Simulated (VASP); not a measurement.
# AlGaO3 (R32) in VASP: a series of runs, part 2 of 2

VASP 6.6.1. Earlier steps stand in the parts before.

### Step 4. Relaxation of cell and atoms, LDA

The input, INCAR:

```
SYSTEM = AlGaO3
PREC = Accurate
ENCUT = 300
EDIFF = 1E-7
ISMEAR = 0
SIGMA = 0.02
LREAL = .FALSE.
LASPH = .TRUE.
NELM = 60
ALGO = Normal
ISIF = 3
LWAVE = .FALSE.
LCHARG = .FALSE.
GGA = CA
IBRION = 2
NSW = 40
EDIFFG = -0.02
KPAR = 4
```

The input, KPOINTS:

```
regular mesh
0
G
  3 3 3
  0 0 0
```

The input, POSCAR:

```
AlGaO3
1.0
   -2.4447567200      4.2344428500      0.0000000000
   -4.8895134400      0.0000000000      0.0000000000
   -2.4447567200      1.4114809500      4.4489582500
Ga Al O
2 2 6
Direct
    0.3520960000      0.3520960000      0.9437120000
    0.1479040000      0.1479040000      0.5562880000
    0.8520960000      0.8520960000      0.4437120000
    0.6479040000      0.6479040000      0.0562880000
    0.2500000000      0.5561455000      0.2500000000
    0.4438545000      0.0561455000      0.7500000000
    0.5561455000      0.9438545000      0.2500000000
    0.9438545000      0.2500000000      0.2500000000
    0.0561455000      0.7500000000      0.7500000000
    0.7500000000      0.4438545000      0.7500000000
```

Potentials or basis: VASP PAW LDA potentials, release 64 (Ga_d, Al, O).

Started as:

```sh
$ cat potpaw_LDA.64/Ga_d/POTCAR potpaw_LDA.64/Al/POTCAR potpaw_LDA.64/O/POTCAR > POTCAR
$ mpirun -np 4 vasp_std > vasp.out
```

OUTCAR:

```text
SYSTEM = AlGaO3
   PREC = Accurate
   ENCUT = 300
   EDIFF = 1E-7
   ISMEAR = 0
   LREAL = .FALSE.
   LASPH = .TRUE.
   NELM = 60
   ISIF = 3
   GGA = CA
   IBRION = 2
   NSW = 40
   EDIFFG = -0.02

 ion  position               nearest neighbor table
   1  0.352  0.352  0.944-   9 1.91  10 1.91   6 1.91   7 2.02   8 2.02   5 2.02   2 2.73   4 2.87
                             4 2.87   4 2.87
   2  0.148  0.148  0.556-   6 1.91  10 1.91   9 1.91   8 2.02   7 2.02   5 2.02   1 2.73   3 2.87
                             3 2.87   3 2.87
   3  0.852  0.852  0.444-   7 1.91   5 1.91   8 1.91   9 2.02   6 2.02  10 2.02   4 2.73   2 2.87
                             2 2.87   2 2.87   4 3.31   4 3.31   4 3.31
   4  0.648  0.648  0.056-   8 1.91   5 1.91   7 1.91   6 2.02   9 2.02  10 2.02   3 2.73   1 2.87
                             1 2.87   1 2.87   3 3.31   3 3.31   3 3.31
   5  0.250  0.556  0.250-   4 1.91   3 1.91   1 2.02   2 2.02
   6  0.444  0.056  0.750-   2 1.91   1 1.91   4 2.02   3 2.02
   7  0.556  0.944  0.250-   3 1.91   4 1.91   1 2.02   2 2.02
   8  0.944  0.250  0.250-   4 1.91   3 1.91   2 2.02   1 2.02
   9  0.056  0.750  0.750-   1 1.91   2 1.91   3 2.02   4 2.02
  10  0.750  0.444  0.750-   1 1.91   2 1.91   4 2.02   3 2.02

  LATTYP: Found a trigonal (rhomboedric) cell.
 ALAT       =     5.2689983298
 COS(alpha) =     0.5694286083

  Lattice vectors:

 A1 = (   0.0000000000,  -2.8229619000,   4.4489582500)
 A2 = (   2.4447567200,   1.4114809500,   4.4489582500)
 A3 = (  -2.4447567200,   1.4114809500,   4.4489582500)

Analysis of symmetry for initial positions (statically):
=====================================================================
 Subroutine PRICEL returns:
 Original cell was already a primitive cell.

 Routine SETGRP: Setting up the symmetry group for a
 trigonal (rhombohedral) supercell.

 Subroutine GETGRP returns: Found  6 space group operations
 (whereof  3 operations were pure point group operations)
 out of a pool of 12 trial point group operations.

The static configuration has the point symmetry C_3 .
 The point group associated with its full space group is D_3 .

Analysis of symmetry for dynamics (positions and initial velocities):
[... 153 lines left out ...]
  ---------------------------------------------------
  ext. energy  EPLUGINS =         0.00000000
  ---------------------------------------------------
  free energy    TOTEN  =       -76.15795763 eV

  energy without entropy =      -76.15795763  energy(sigma->0) =      -76.15795763

------------------------ aborting loop because EDIFF is reached ----------------------------------------

  FORCE on cell =-STRESS in cart. coord.  units (eV):
  Direction    XX          YY          ZZ          XY          YZ          ZX
  --------------------------------------------------------------------------------------
  -------------------------------------------------------------------------------------
  Total      -31.4118476    -31.4118476    -31.9470393      0.0000000     -0.0000000      0.0000000
  in kB     -546.3661872   -546.3661869   -555.6751150      0.0000000     -0.0000000      0.0000000
  external PRESSURE =    -549.4691630 kB  Pullay stress =       0.0000000 kB
[... 31 lines left out ...]
--------------------------------------- Ionic step        2  -------------------------------------------

 number of electron      67.9999996 magnetization

 E-fermi :  12.3889     XC(G=0): -15.2562

 val. band max:       12.1958962132   @ k =   0.0000   0.0000   0.3333
 cond. band min:      21.8132075514   @ k =   0.0000   0.0000   0.0000
 fundamental gap:      9.6173113382
 Fermi energy:        12.3889052409

 k-point     1 :       0.0000    0.0000    0.0000
  band No.  band energies     occupation
      1     -12.1142      2.00000
      2      -7.5138      2.00000
      3      -7.2926      2.00000
      4      -7.2926      2.00000
      5      -6.8105      2.00000
      6      -6.8105      2.00000
[... 328 lines left out ...]
  FREE ENERGIE OF THE ION-ELECTRON SYSTEM (eV)
  ---------------------------------------------------
  free  energy   TOTEN  =       -78.3601921169 eV

  energy  without entropy=      -78.3601921169  energy(sigma->0) =      -78.36019212

[... ionic steps 4 to 9 ...]

--------------------------------------- Ionic step       10  -------------------------------------------

 number of electron      68.0000029 magnetization

------------------------ aborting loop because EDIFF is reached ----------------------------------------
[... 83 lines left out ...]
--------------------------------------- Ionic step       12  -------------------------------------------

 number of electron      68.0000016 magnetization

 Free energy of the ion-electron system (eV)
  ---------------------------------------------------
  ext. energy  EPLUGINS =         0.00000000
  ---------------------------------------------------
  free energy    TOTEN  =       -78.64197608 eV

  energy without entropy =      -78.64197608  energy(sigma->0) =      -78.64197608

 E-fermi :   6.5612     XC(G=0): -13.1533

 val. band max:        6.3897456912   @ k =   0.0000   0.0000   0.3333
 cond. band min:      12.0134110294   @ k =   0.0000   0.0000   0.0000
 fundamental gap:      5.6236653382
 Fermi energy:         6.5611757972

 k-point     1 :       0.0000    0.0000    0.0000
  band No.  band energies     occupation
      1     -13.5781      2.00000
      2     -10.7792      2.00000
      3     -10.7792      2.00000
      4     -10.7257      2.00000
      5     -10.2977      2.00000
      6     -10.2977      2.00000
[... 284 lines left out ...]
  FREE ENERGIE OF THE ION-ELECTRON SYSTEM (eV)
  ---------------------------------------------------
  free  energy   TOTEN  =       -78.6419760795 eV

  energy  without entropy=      -78.6419760795  energy(sigma->0) =      -78.64197608

 reached required accuracy - stopping structural energy minimisation
```

OSZICAR:

```text
N       E                     dE             d eps       ncg     rms          rms(c)
DAV:   1     0.604298344529E+03    0.60430E+03   -0.23903E+04   560   0.189E+03
DAV:   2     0.420777880189E+01   -0.60009E+03   -0.57471E+03   576   0.545E+02
DAV:   3    -0.792456511474E+02   -0.83453E+02   -0.82879E+02   568   0.168E+02
[... 134 lines left out ...]
DAV:   2    -0.786420203267E+02   -0.48855E-03   -0.58020E-03   640   0.503E-01    0.357E-02
DAV:   3    -0.786419876125E+02    0.32714E-04   -0.10840E-04   608   0.776E-02    0.204E-02
DAV:   4    -0.786419746934E+02    0.12919E-04   -0.57317E-05   592   0.510E-02    0.378E-03
DAV:   5    -0.786419760476E+02   -0.13542E-05   -0.14405E-05   536   0.223E-02    0.256E-03
DAV:   6    -0.786419760795E+02   -0.31935E-07   -0.43607E-07   528   0.584E-03
  12 F= -.78641976E+02 E0= -.78641976E+02  d E =-.617491E-03
```

It took 78 s on 4 MPI ranks of Intel Xeon Platinum 8259CL at 2.50GHz (Skylake/Cascade Lake), shared host; peak memory 0.15 GiB.

The run converged, but a check on its numbers failed (symmetry, net force, bounds or a known fault of this set-up), so they aren't taken as properties of the crystal.

Caveat: the k mesh is coarse (spacing up to 0.52 Å⁻¹), so the values aren't converged; the cutoff lies under the usual one of these potentials, so the numbers hold a large basis-set error; an odd mesh through Γ misses points on the zone boundary, where band edges often lie.
